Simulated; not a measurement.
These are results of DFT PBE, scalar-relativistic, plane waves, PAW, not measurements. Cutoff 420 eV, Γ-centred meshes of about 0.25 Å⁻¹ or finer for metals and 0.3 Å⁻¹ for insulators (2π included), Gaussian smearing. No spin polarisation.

These are static total energies at zero pressure.

Compare these two cells of Lu3HgH4, each relaxed at this level.

1.

```
Lu Hg H
1.0
     4.97531    0.00000    0.00000
     0.00000    4.97531    0.00000
     0.00000    0.00000    4.97531
Lu Hg H
3 1 4
Direct
  0.50000 0.50000 0.00000
  0.50000 0.00000 0.50000
  0.00000 0.50000 0.50000
  0.00000 0.00000 0.00000
  0.32559 0.32559 0.32559
  0.32559 0.67441 0.67441
  0.67441 0.32559 0.67441
  0.67441 0.67441 0.32559
```

2.

```
Lu Hg H
1.0
     3.47996    2.00916    2.99819
    -3.47996    2.00916    2.99819
     0.00000   -4.01831    2.99819
Lu Hg H
3 1 4
Direct
  0.36300 0.84660 0.36300
  0.36300 0.36300 0.84660
  0.84660 0.36300 0.36300
  0.93910 0.93910 0.93910
  0.54523 0.14847 0.54523
  0.54523 0.54523 0.14847
  0.14847 0.54523 0.54523
  0.61221 0.61221 0.61221
```

Problem. Which would you expect to be lower, and how large is the difference?

Solution. Cell 2 is lower, by 42 meV/atom. Cell 1 has space group P-43m (No. 215), 15.4 Å³/atom and no gap on its mesh; cell 2 has space group R3m (No. 160), 15.7 Å³/atom and no gap. Counting H atoms around Hg and Lu (those within 1.25 times the shortest such distance or 1.15 times the sum of covalent radii; the shortest distance is added where it is long for a bond), cell 1 has Lu 4, Hg 4 from 2.8 Å and cell 2 has Lu 4, Hg 4 from 2.9 Å. In cell 1, Lu has 4 H at 2.03 Å; Hg is surrounded by 4 H at 2.81 Å (long contacts); H has 3 Lu at 2.03 Å, 3 H at 2.45 Å and 1 Hg at 2.81 Å. In cell 2, around Lu lie 4 H at 2.05–2.10 Å and 1 Hg at 3.07 Å; Hg is surrounded by 4 H at 2.94–2.98 Å and 3 Lu at 3.07 Å; around H on a site of symmetry m lie 3 Lu at 2.05 Å, 1 H at 2.40 Å, 3 H at 2.71–2.76 Å and 1 Hg at 2.98 Å; 1 more site not described. Both come from trial cells of a structure search, whose lowest cell (P4/mmm, 13.9 Å³/atom) lies 253 meV/atom below the lower of the two.

Spin–orbit coupling, which can matter for Hg, is left out. With hydrogen, zero-point motion can shift such differences by 10 meV/atom or more. Cells relaxed within their symmetry can be saddle points. Some candidate types were left out of the draw beforehand, so a known form may be missing.

Run times: 3 of the runs behind this (PBE cell relaxation; inputs of 8 atoms) took 39 s to 1.7 min of wall time each, on one thread of Intel Xeon 6975P-C (Granite Rapids). Launch command: `dft run input.yaml --threads 1 --pin off --max-ram 2560MiB --backend cpu --events-out ev --progress --plain --runs-dir out`. The hosts were shared, and the program was a development build.
